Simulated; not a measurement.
**AsPtS: a short molecular-dynamics run**

Aim: set AsPtS (an element-swapped structure, 12 atoms, not relaxed) in motion for 30 steps of 1.5 fs at constant energy, with velocities drawn for 300 K, and see how temperature, energy and positions respond.

All numbers below are computed with an electronic-structure code (DFT PBE, plane waves, PAW, scalar-relativistic, no spin polarisation).

## (1) The system as given

The cell holds 12 atoms (As4Pt4S4): a = 5.845 Å, b = 5.845 Å, c = 5.845 Å, α = 90.00°, β = 90.00°, γ = 90.00°.

As a file:

```cif
data_structure
_symmetry_space_group_name_H-M 'P 1'
_symmetry_Int_Tables_number 1
_cell_length_a 5.8446
_cell_length_b 5.8446
_cell_length_c 5.8446
_cell_angle_alpha 90.000
_cell_angle_beta 90.000
_cell_angle_gamma 90.000
_cell_volume 199.65
loop_
_atom_site_label
_atom_site_type_symbol
_atom_site_fract_x
_atom_site_fract_y
_atom_site_fract_z
_atom_site_occupancy
S1 S 0.64500 0.64500 0.64500 1
S2 S 0.85500 0.35500 0.14500 1
S3 S 0.14500 0.85500 0.35500 1
S4 S 0.35500 0.14500 0.85500 1
As1 As 0.41000 0.41000 0.41000 1
As2 As 0.09000 0.59000 0.91000 1
As3 As 0.91000 0.09000 0.59000 1
As4 As 0.59000 0.91000 0.09000 1
Pt1 Pt 0.00000 0.00000 0.00000 1
Pt2 Pt 0.50000 0.00000 0.50000 1
Pt3 Pt 0.50000 0.50000 0.00000 1
Pt4 Pt 0.00000 0.50000 0.50000 1
```

## (2) The run

Contents of input.yaml:

```yaml
crystal:
  lattice:
    - [5.844611, 0.0, 0.0]
    - [0.0, 5.844611, 0.0]
    - [0.0, 0.0, 5.844611]
  atoms:
    - { symbol: S, position: [0.645, 0.645, 0.645] }
    - { symbol: S, position: [0.855, 0.355, 0.145] }
    - { symbol: S, position: [0.145, 0.855, 0.355] }
    - { symbol: S, position: [0.355, 0.145, 0.855] }
    - { symbol: As, position: [0.41, 0.41, 0.41] }
    - { symbol: As, position: [0.09, 0.59, 0.91] }
    - { symbol: As, position: [0.91, 0.09, 0.59] }
    - { symbol: As, position: [0.59, 0.91, 0.09] }
    - { symbol: Pt, position: [0.0, 0.0, 0.0] }
    - { symbol: Pt, position: [0.5, 0.0, 0.5] }
    - { symbol: Pt, position: [0.5, 0.5, 0.0] }
    - { symbol: Pt, position: [0.0, 0.5, 0.5] }
kpoints:
  mp_grid: { grid: [3, 3, 3] }
magnetization:
  spin_polarized: false
scf:
  occupations: { method: gaussian, width: 0.1 }
hamiltonian:
  pseudopotentials: { kind: paw }
  xc: pbe
basis:
  ecutwfc: 420
md:
  timestep: 1.5
  n_steps: 30
  ensemble: nve
  temperature: 300.0
  initial_velocities: maxwell_boltzmann
  seed: 380525
```

Started as:

```sh
> dft run input.yaml --threads 2 --pin off --max-ram 2560MiB --backend cpu --events-out ev --progress --plain --runs-dir out
```

Before running it: what results should come out? Wanted: temperature, first and last step; temperature, second half; potential energy, second half; largest change of the total energy; mean square displacement, second half.

**Answer**, as computed:

| quantity | value |
| --- | --- |
| length | 30 steps of 1.5 fs |
| temperature, first and last step | 300 and 1079 K |
| temperature, second half | mean 841 K, from 563 to 1079 K |
| potential energy, second half | -64 meV/atom from the start |
| largest change of the total energy | 0.06 meV/atom |
| mean square displacement, second half | S 0.038, As 0.019, Pt 0.004 Å² |

What this shows: The temperature starts at 300 K and averages 841 K in the second half, where it still rises, from 563 to 1079 K; the start was no minimum (force components up to 0.7 eV/Å), and the potential energy that it sheds (64 meV/atom) turns into motion. The total energy strays from its start by at most 0.06 meV/atom, under 0.1 % of the mean kinetic energy, which is good for a step of 1.5 fs. No atom gets farther than 0.32 Å from its start, with the drift of the whole removed, against a typical distance of 2.4 Å between sites at the start. Averages from a run of 45 fs with 12 atoms are rough.

Time and hardware: the run behind this (12 atoms in its input) needed 4.7 min on 2 threads of Arm Neoverse V1, with a peak memory of 0.76 GiB. The host was shared with other jobs. The program was a development build.
